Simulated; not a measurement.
# La2SnO4 (I4mm) at 3 levels of theory

One geometry, relaxed with PBE; plane waves with PAW potentials, scalar-relativistic unless the row names spin-orbit coupling. No spin polarisation but for the spin–orbit row. Gaps are the least over mesh and band path; pressure is positive in compression.

```
CELL_PARAMETERS angstrom
-2.04609 2.04609 7.28906
2.04609 -2.04609 7.28906
2.04609 2.04609 -7.28906
ATOMIC_POSITIONS crystal
La 0.36492 0.36492 0.00000
La 0.69182 0.69182 0.00000
Sn 0.03000 0.03000 0.00000
O 0.97112 0.47112 0.50000
O 0.47112 0.97112 0.50000
O 0.26551 0.76551 0.50000
O 0.76551 0.26551 0.50000
```

```
level  cutoff (eV)    k mesh  gap (eV)  pressure (GPa)
  PBE          420  10×10×10      1.78             0.0
```

What comes out on the same cell with PBEsol, PBE with spin-orbit coupling?

| level | cutoff (eV) | k mesh | gap (eV) | pressure (GPa) |
| --- | --- | --- | --- | --- |
| PBEsol | 420 | 10×10×10 | 1.70 | -4.4 |
| PBE with spin-orbit coupling | 420 | 10×10×10 | 1.76 | 0.0 |

Spin-orbit coupling matters for the bands of heavy elements and enters only rows that name it.

It was reached by relaxing an invented guess, and it needn't be the stable form of this composition.

Wall-clock times with 7 atoms in the input, where recorded: PBE cell relaxation (2 runs), 27 to 95 s each; PBE single point, 2.1 min; PBEsol single point, 2.3 min; PBE single point with spin-orbit coupling, 4.9 min. They ran on one thread of AMD EPYC 9R45 (Zen 5). The times give a sense of scale, and aren't a controlled comparison. The hosts were shared with other jobs. The program was a development build.
